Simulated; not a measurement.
Computed with an electronic-structure code, DFT PBE, scalar-relativistic, plane waves, PAW. Several structures of Al2BP3 were relaxed, and the powder pattern of one of them was computed from 10° to 70° in 2θ (λ = 1.5406 Å; lines under 1 % are left out).

Cu Kα1 powder pattern (kinematic, no thermal factors).
2θ (°) (relative intensity): 10.53 (9), 21.14 (2), 30.24 (3), 32.10 (11), 37.19 (100), 43.05 (3), 44.56 (11), 53.51 (24), 53.71 (33), 54.60 (4), 63.96 (1), 66.79 (2), 67.14 (16)

**Question.** Which structure gives it?
1. Space group P-3m1 (No. 164), trigonal, a = 3.410 Å, c = 8.397 Å. Around Al lie 3 B at 2.22 Å and 3 P at 2.68 Å; B is surrounded by 6 Al at 2.22 Å; P on a site of symmetry -3m has 6 P at 2.39 Å; 1 more site not described.
2. Space group P3m1 (No. 156), trigonal, a = 3.669 Å, c = 9.180 Å. Al on its first site is surrounded by 4 P at 2.31–2.38 Å; around B lie 1 P at 1.98 Å and 3 P at 2.21 Å; P on its first site has 3 B at 2.21 Å and 1 Al at 2.38 Å; 3 more sites not described.
3. Space group I-4m2 (No. 119), tetragonal, a = 3.623 Å, c = 16.111 Å. Al has 4 P at 2.33–2.35 Å; B has 4 P at 2.11 Å; P on a site of symmetry 2mm has 2 B at 2.11 Å and 2 Al at 2.35 Å; 1 more site not described.

**Answer.** 1. Its strongest line, at 2θ = 37.19°, has d = λ/(2 sin θ) = 2.416 Å and is the (1 0 2) reflection of the conventional P-3m1 cell with a = 3.410 Å, c = 8.397 Å. The others have their strongest lines at 29.7° (2); 29.7° (3).

The cells needn't be stable.
